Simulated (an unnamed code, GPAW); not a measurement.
# Geometry or basis: what sets the conductance of pentane-1,5-diamine between two Cu chains, part 2 of 4

Wanted: T(E) of pentane-1,5-diamine between two Cu chains at a relaxed geometry in two programs, beside the unrelaxed structure.

GPAW 26.7.0 and the unnamed code; unnamed-code plane waves; relaxation of the junction with the lead ends held (the session's first sound run).

So far. Step 2 (Relaxation): The relaxation lowered the energy of the cell by 1.69 eV.

## 3. Plane waves, PBE

A plane-wave run comes first: its basis does not favour the atoms, so it serves as the reference for the orbital bases.

This step: unnamed-code plane waves; Landauer transmission by layers, zero bias (unnamed code).

input.yaml reads:

```yaml
crystal:
  lattice:
    - [12.1089440432, 0.0, 0.0]
    - [0.0, 10.466289464, 0.0]
    - [0.0, 0.0, 35.2455756425]
  atoms:
    - { symbol: Cu, position: [0.5, 0.5, 0.0326282088] }
    - { symbol: Cu, position: [0.5, 0.5, 0.0978846263] }
    - { symbol: Cu, position: [0.5, 0.5, 0.1631410438] }
    - { symbol: Cu, position: [0.5, 0.5, 0.2283974613] }
    - { symbol: Cu, position: [0.5802640984, 0.5897439975, 0.2822267935] }
    - { symbol: Cu, position: [0.5256797959, 0.5207936213, 0.3405831037] }
    - { symbol: "N", position: [0.4773873103, 0.4584838011, 0.3918353516] }
    - { symbol: H, position: [0.4921012407, 0.3619499902, 0.3917483304] }
    - { symbol: H, position: [0.3930397359, 0.4677268754, 0.3920494618] }
    - { symbol: H, position: [0.6135348121, 0.5033369928, 0.426148221] }
    - { symbol: H, position: [0.5071706384, 0.6183204898, 0.42626289] }
    - { symbol: C, position: [0.5234422585, 0.5151101633, 0.4272855583] }
    - { symbol: H, position: [0.4926232654, 0.3530118052, 0.4638350278] }
    - { symbol: C, position: [0.4765580256, 0.4567780613, 0.4638133199] }
    - { symbol: H, position: [0.3859535716, 0.4679766072, 0.4638323865] }
    - { symbol: H, position: [0.6146098101, 0.5043147337, 0.5003232281] }
    - { symbol: C, position: [0.5241215502, 0.5159088174, 0.5002078701] }
    - { symbol: H, position: [0.5086420054, 0.6197150062, 0.5001189237] }
    - { symbol: H, position: [0.4912920352, 0.3534833898, 0.5366382039] }
    - { symbol: C, position: [0.4758107929, 0.4573658292, 0.5365766247] }
    - { symbol: H, position: [0.3852780917, 0.469253723, 0.5364287203] }
    - { symbol: H, position: [0.6126228038, 0.5028008782, 0.57440468] }
    - { symbol: C, position: [0.5226517045, 0.5155533674, 0.5731235956] }
    - { symbol: H, position: [0.5072113322, 0.6189401303, 0.5740445399] }
    - { symbol: "N", position: [0.4756679914, 0.4597539943, 0.608554512] }
    - { symbol: H, position: [0.3914867467, 0.4709249777, 0.6083478229] }
    - { symbol: H, position: [0.4887311014, 0.3628879546, 0.608574393] }
    - { symbol: Cu, position: [0.5256447127, 0.5205101105, 0.6597519928] }
    - { symbol: Cu, position: [0.5827966782, 0.5876044323, 0.7180009033] }
    - { symbol: Cu, position: [0.5, 0.5, 0.7716025387] }
    - { symbol: Cu, position: [0.5, 0.5, 0.8368589562] }
    - { symbol: Cu, position: [0.5, 0.5, 0.9021153737] }
    - { symbol: Cu, position: [0.5, 0.5, 0.9673717912] }
kpoints:
  mp_grid: { grid: [1, 1, 2] }
hamiltonian:
  xc: pbe
scf:
  occupations: { method: fermi_dirac, width: 0.1 }
output:
  transmission:
    leads: [[0, 1]]
    e_range: [-2, 2]
    de: 0.025
    kmesh: [1, 1]
    reduced_basis: true
  write_potential: true
  write_density: true
  volumetric_format: npy
  elf: true
```

Run with:

```bash
dft run input.yaml --threads 4 --pin off --max-ram 8192MiB --backend cpu --events-out ev --progress --plain --runs-dir out
```

Numbers of over 12 decimals in the logs are rounded to 6 here.

Output:

```text
[...]
Crystal: 33 atoms, lattice volume = 4466.873 Å³
Basis set: ecut = 420 eV, 87339 PW (Γ)
Bands: 169, of which v1, the nominal top of the filled ones, is band 136 counted from 1 (135 counted from 0)
Symmetry: 1 space group operations
[...]
k-points: 2
[...]
SCF iter   1: F=—  HF=-81728.941338 eV  |F-HF|=—  |Δ(HF+E_count)|=         —  Δρ=3.44e-3  dr2=2.99e0  ethr=1.77e-3  ⟨swp⟩=8.5  Hψ=1653  notcnv=0  defer=18
[...]
SCF iter  16: F=-81728.358903 eV  HF=-81728.358902 eV  |F-HF|=4.31e-7  |Δ(HF+E_count)|=   4.65e-7  Δρ=1.15e-6  dr2=7.14e-8  ethr=3.68e-11  ⟨swp⟩=24.0  Hψ=1373  notcnv=0
SCF 1 converged in 16 iterations: F = -81728.358903 eV  dr2 = 7.14e-8
[...]
transmission: 6 of 51 steps passed
transmission: 11 of 51 steps passed
[...]
transmission: 51 of 51 steps passed
WARN: The input density's exchange-correlation potential varies sharply where the density is thin. Do not read a vacuum level from v_tot or v_xc, or from such a field of the output density. On a cell that repeats whose density bears no net charge and no dipole along the vacuum's axis use v_es (v_loc + v_h of the components); under efield.dipole_correction with no amplitude use v_es + v_field, which holds any external [...]
SCF converged after 16 iterations
the last check of whether an eigenvalue changes by more than its tolerance under the output density was not made (no_room)
Free energy (F): -81728.358903 eV
[...]
Internal energy: -81728.019365 eV  (E = F + TS)
E sigma→0 (E₀):  -81728.189134 eV
Entropy (-TS):   -0.339538 eV (-10.289 meV/atom)
Fermi energy:    -3.034871 eV
[...]
--- Band table (eV) ---
  k-point 0: bands = [... 132 lower, -3.4345, -3.3314, -3.2941, -3.2929, -2.9328, -2.1783, -1.6347, -1.3628, ... 29 higher]
  k-point 1: bands = [... 132 lower, -3.4364, -3.3314, -3.2945, -3.2930, -2.9293, -2.1855, -1.5486, -1.5178, ... 29 higher]
--- Transmission ---
  basis      : 1115 plane waves across, 51 finite elements along
  points     : 1, standing for a mesh of 1 x 1
  filling    : by the input's occupations and mesh, since the crystals that have channels conduct as metals do. If one of these is a semiconductor, that mesh has misplaced its level
  energies   : 161 from -2.000000 to 2.000000 eV about the Fermi level, 0.025000 eV apart; the leads are filled to 0.000000 eV, and channels, transmission and decay are at 0.000000 eV
  crystal 0  : Cu1, at the sites [0, 1], period 2.3000 Å, over 18.40 Å; its Hamiltonian steps by up to 54.4 meV: too much for a lead, lay more layers or, if its atoms are ordered, name the step of that order
    offset         : up to 0.0000 Å between an atom of the period and one for which it stands
    filled         : 158.5 meV over the level at which it is neutral
    channels       : 1.000000e0 a spin
    conductance    : 6.1217e13 S/m² at 300 K; may be off by some 0.0 % by where its bands' edges are placed, 47.6 % from the distance to neutral
  junction   : crystal 0 to crystal 0, 0.70 to 33.64 Å
    transmission   : 8.044987e-5 a spin
    conductance    : 4.9428e9 S/m² at 300 K (4.9428e9 on every other energy)
    error estimate : 0.0 % from the energy spacing and 0.0 % from band edges of the leads and from resonances (wavevectors taken as independent; lower de), 9.0 % from the steps of its leads' Hamiltonians or their offsets (lay more layers), 25.3 % from the distance to neutral
    resistance     : 2.0230e2 Ω µm² beyond half of each lead's own
```

It took 4.4 h on 4 threads of Arm Neoverse N1, shared host; peak memory 6.8 GiB; 15 h of CPU time.

In the SCF lines HF is the Harris–Foulkes energy and dr2 the Hartree energy of the density residual, in eV; the loop may stop once dr2 is under the threshold and the program's other checks hold. Hψ counts applications of the Hamiltonian.

Numbers from this step:

```
free energy                                             : -81728.3589 eV
smearing term TS                                        : 0.3395 eV
lead level                                              : 0 eV from the Fermi level
transmission at the Fermi level (one spin)              : 8.04e-5
open channels of the lead at the Fermi level (one spin) : 1
step of the potential along the lead                    : 54.4 meV
offset of the lead                                      : 0 Å
filling of the lead less its bulk value, in size        : 158.5 meV
conductance                                             : 8.08e-5 G₀
```

One spin. Transmission, zone mean against energy, zero at the Fermi level:

```
energy (eV)  transmission, zone mean
     -2.000                   2.2e-4
     -1.900                   1.6e-4
     -1.800                   2.7e-4
     -1.700                  0.00173
     -1.600                  0.00181
     -1.500                  0.00344
     -1.400                  0.00564
     -1.300                  0.00116
     -1.200                  0.00287
     -1.100                   3.3e-4
     -1.000                   3.3e-5
     -0.900                   3.0e-4
     -0.800                   7.0e-5
     -0.700                   6.0e-5
     -0.600                   6.5e-5
     -0.500                   7.6e-5
     -0.400                   9.1e-5
     -0.300                   1.1e-4
     -0.200                   1.2e-4
     -0.100                   8.9e-5
      0.000                   8.0e-5
      0.100                   7.5e-5
      0.200                   7.3e-5
      0.300                   7.3e-5
      0.400                   7.7e-5
      0.500                   8.4e-5
      0.600                   9.7e-5
      0.700                   1.2e-4
      0.800                   1.6e-4
      0.900                   2.5e-4
      1.000                   4.5e-4
      1.100                   1.0e-3
      1.200                  0.00294
      1.300                   0.0130
      1.400                    0.109
      1.500                    0.901
      1.600                    0.999
      1.700                    0.662
      1.800                    0.562
      1.825                    0.986
      1.900                   0.0223
      2.000                   0.0397
```

One spin. Open channels, zone mean against energy, zero at the Fermi level:

```
energy (eV)  open channels, zone mean
     -2.000                         1
     -1.900                         1
     -1.800                         3
     -1.700                         3
     -1.600                         3
     -1.500                         3
     -1.400                         3
     -1.300                         3
     -1.200                         3
     -1.100                         4
     -1.000                         4
     -0.900                         6
     -0.800                         6
     -0.700                         6
     -0.600                         4
     -0.500                         4
     -0.400                         4
     -0.300                         4
     -0.200                         3
     -0.100                         1
      0.000                         1
      0.100                         1
      0.200                         1
      0.300                         1
      0.400                         1
      0.500                         1
      0.600                         1
      0.700                         1
      0.800                         1
      0.900                         1
      1.000                         1
      1.100                         1
      1.200                         1
      1.300                         1
      1.400                         1
      1.500                         1
      1.600                         1
      1.700                         1
      1.800                         1
      1.900                         1
      2.000                         1
```

Crystal 0, spin -, k parallel (0, 0); distinct values, listed up to 1.5 1/Å. Table of Im kz of the slowest decaying states by energy, zero at the Fermi level:

```
energy (eV)  decay 1 (Å⁻¹)  decay 2 (Å⁻¹)  decay 3 (Å⁻¹)  decay 4 (Å⁻¹)
    -2.0000          0.323          0.324          0.654           1.10
    -1.7500          0.551          1.000              1           1.25
    -1.5000          0.416          0.868          0.868           1.23
    -1.2500          0.187          0.672          0.672           1.20
    -1.0000          0.221          0.221           1.18           1.19
    -0.7500           1.15           1.17           1.19           1.28
    -0.5000          0.438          0.438           1.13           1.15
    -0.2500         0.0318          0.753           1.11           1.12
     0.0000          0.221          0.222          0.338          0.929
     0.2500          0.315          0.315          0.472           1.05
     0.5000          0.367          0.367          0.569           1.04
     0.7500          0.396          0.397          0.647           1.01
     1.0000          0.410          0.410          0.711          0.974
     1.2500          0.409          0.410          0.766          0.939
     1.5000          0.397          0.399          0.813          0.902
     1.7500          0.373          0.375          0.855          0.864
     2.0000          0.337          0.340          0.824          0.893
```

Crystal 0, spin -, k parallel (0, 0). Re kz of states that move upwards against energy, zero at the Fermi level:

```
energy (eV)  channel 1 (Å⁻¹)  channel 2 (Å⁻¹)  channel 3 (Å⁻¹)  channel 4 (Å⁻¹)  channel 5 (Å⁻¹)  channel 6 (Å⁻¹)
    -2.0000            0.575                -                -                -                -                -
    -1.7500            -1.14            -1.14            0.631                -                -                -
    -1.5000           -0.900           -0.900            0.687                -                -                -
    -1.2500           -0.737           -0.736            0.747                -                -                -
    -1.0000           -0.596           -0.596            0.328            0.816                -                -
    -0.7500           -0.462           -0.462            0.498            0.771            0.771            0.904
    -0.5000           -0.322           -0.322            0.614             1.03                -                -
    -0.2500           -0.133           -0.132            0.698                -                -                -
     0.0000            0.761                -                -                -                -                -
     0.2500            0.813                -                -                -                -                -
     0.5000            0.857                -                -                -                -                -
     0.7500            0.896                -                -                -                -                -
     1.0000            0.933                -                -                -                -                -
     1.2500            0.967                -                -                -                -                -
     1.5000             1.00                -                -                -                -                -
     1.7500             1.03                -                -                -                -                -
     2.0000             1.06                -                -                -                -                -
```

The electrostatic potential energy of an electron (with the applied field's), less the Fermi level, planar mean oscillates, so the rows of the table below give means over windows of 1 Å about each position, cut where the curve ends. Its first 14 maxima inside the range that stand out by 2 % of the span (Å: eV): 2.3: 4.75, 4.6: 4.64, 6.8: 4.45, 9.0: 3.88, 10.9: 3.60, 12.9: 2.83, 14.4: 2.09, 15.7: 2.02, 17.0: 1.96, 18.2: 1.95, 19.5: 2.02, 20.9: 2.09, 22.3: 2.83, 24.4: 3.59. Its first 14 minima: 1.2: 3.95, 3.5: 3.89, 5.7: 3.75, 8.1: 3.40, 10.0: 3.06, 12.2: 2.46, 13.8: 1.62, 15.0: 1.38, 16.3: 1.30, 17.6: 1.26, 18.9: 1.29, 20.3: 1.37, 21.4: 1.61, 23.1: 2.45.

Electrostatic potential energy of an electron (with the applied field's), less the Fermi level, planar mean against z; means over each step:

z (Å), electrostatic potential energy of an electron (with the applied field's), less the Fermi level, planar mean (eV) and a bar from the least value:
```
        0       4.68 ##############################
        1       4.10 ########################
        2       4.57 #############################
        3       4.24 ##########################
        4       4.26 ##########################
        5       4.35 ###########################
        6       3.92 #######################
        7       4.32 ###########################
        8       3.54 ###################
        9       3.72 #####################
       10       3.17 ###############
       11       3.43 ##################
       12       2.60 ##########
       13       2.65 ##########
       14       1.86 ###
       15       1.65 #
       16       1.69 #
       17       1.73 #
       18       1.65 #
       19       1.59 
       20       1.67 #
       21       1.87 ###
       22       2.43 ########
       23       2.57 ##########
       24       3.27 ################
       25       3.22 ################
       26       3.60 ####################
       27       3.52 ###################
       28       4.16 #########################
       29       4.07 ########################
       30       4.15 #########################
       31       4.43 ############################
       32       4.07 ########################
       33       4.66 ##############################
       34       4.08 ########################
       35       4.52 ############################
```

The valence density, planar mean oscillates, so the rows of the table below give means over windows of 2 Å about each position, cut where the curve ends. Its first 14 maxima inside the range that stand out by 2 % of the span (Å: e/Å³): 1.2: 0.210, 3.4: 0.202, 5.7: 0.211, 8.1: 0.211, 10.0: 0.210, 12.0: 0.210, 13.8: 0.0544, 15.0: 0.0445, 16.3: 0.0447, 17.6: 0.0451, 18.9: 0.0448, 20.3: 0.0447, 21.4: 0.0544, 23.2: 0.208. Its first 14 minima: 2.3: 0.00851, 4.6: 0.00830, 6.9: 0.00877, 9.0: 0.0127, 11.0: 0.0119, 12.9: 0.0134, 14.5: 0.0310, 15.7: 0.0288, 17.0: 0.0296, 18.2: 0.0298, 19.5: 0.0288, 20.9: 0.0312, 22.3: 0.0135, 24.2: 0.0120.

Table of valence density, planar mean by z; means over each step:

```
z (Å)  valence density, planar mean (e/Å³)
    0                               0.0466
    2                               0.0586
    4                               0.0702
    6                               0.0736
    8                               0.0746
   10                               0.0754
   12                               0.0752
   14                               0.0374
   16                               0.0366
   18                               0.0371
   20                               0.0359
   22                               0.0399
   24                               0.0724
   26                               0.0819
   28                               0.0615
   30                               0.0712
   32                               0.0735
   34                               0.0737
```

Electrostatic potential energy in the cb plane at fractional x = 0.491, with atoms of Cu and N and H and C within 0.2 Å of it. With pseudopotentials it is smooth inside the atoms' cores, unlike the true potential.

Ten even steps from '0' (-46 eV) to '9' (1 eV), each cell a mean:
```
99999999999999999999999999999999999999999999
99999999999999999999999999999999999999999999
99999999999999999999999999999999999999999999
99999999999999999999999999999999999999999999
99999999999999999999999999999999999999999999
99999999999999999999999999999999999999999999
99999999999999999999999999999999999999999999
99999999999999999999988899998889999988999999
99999999999999999999972689997358999844899999
99888999999987679999873689987468999745899998
86213799999851037988852478886347888633788985
72000589999840017743520154463015435300543684
83001699999963358400153540026454002544400276
97546899999998888500378851037886103788610388
99999999999999999831689884378998537898831689
99999999999999999832789983179998306999842689
99999999999999999888899988789999878999888899
99999999999999999999999999999999999999999999
99999999999999999999999999999999999999999999
99999999999999999999999999999999999999999999
99999999999999999999999999999999999999999999
99999999999999999999999999999999999999999999
99999999999999999999999999999999999999999999
99999999999999999999999999999999999999999999
```
Columns run along c (16.0 Å, from fractional 0.20 to 0.65 of the cell; values clipped at the 3rd and 97th percentile), rows up along b (10.5 Å). Atoms in or near the plane, at fractional coordinates: Cu at (0.23, 0.50), N at (0.39, 0.46), H at (0.39, 0.36), H at (0.43, 0.62), H at (0.46, 0.35), C at (0.46, 0.46), H at (0.54, 0.35), C at (0.54, 0.46), H at (0.57, 0.62), N at (0.61, 0.46), H at (0.61, 0.36).

Valence density in the cb plane at fractional x = 0.491, with atoms of Cu and N and H and C within 0.2 Å of it. It is the smooth field of the valence electrons, not physical close to the nuclei.

Values in e/Å³, 13 rows by 16 columns, each cell a mean:
```
 0  0  0  0  0  0  0  0  0  0  0  0  0  0  0  0
 0  0  0  0  0  0  0  0  0  0  0  0  0  0  0  0
 0  0  0  0  0  0  0  0  0  0  0  0  0  0  0  0
 0  0  0  0  0  0  0  0  0  0  0  0  0  0  0  0
 0  0  0  1  0  0  0  0  0  0  0  0  0  0  0  0
 1  1  0  1  0  1  1  0  2  2  0  0  2  2  1  3
 1  1  1  1  1  1  2  2  2  3  0  0 11 13  2 22
 1  1  1  0  1  1  1  2  0  0  0  0  1  1  0  1
 0  0  1  0  1  0  0  1  0  0  0  0  0  0  0  0
 0  0  0  0  0  0  0  0  0  0  0  0  0  0  0  0
 0  0  0  0  0  0  0  0  0  0  0  0  0  0  0  0
 0  0  0  0  0  0  0  0  0  0  0  0  0  0  0  0
 0  0  0  0  0  0  0  0  0  0  0  0  0  0  0  0
```
Columns run along c (16.0 Å, from fractional 0.41 to 0.86 of the cell), rows up along b (10.5 Å). Atoms in or near the plane, at fractional coordinates: H at (0.43, 0.62), H at (0.46, 0.35), C at (0.46, 0.46), H at (0.54, 0.35), C at (0.54, 0.46), H at (0.57, 0.62), N at (0.61, 0.46), H at (0.61, 0.36), Cu at (0.77, 0.50), Cu at (0.84, 0.50).

(Continued in part 3 of 4.)

[Logs are printed without paths, hosts, clocks, repeated set-up lines and the standing remarks that a program may print on its own settings, such as how far it seeks lower states.]

[Hosts, paths, dates, database ids (printed as entryN), source tags and the programs' standing remarks are cut or masked in the printed files.]
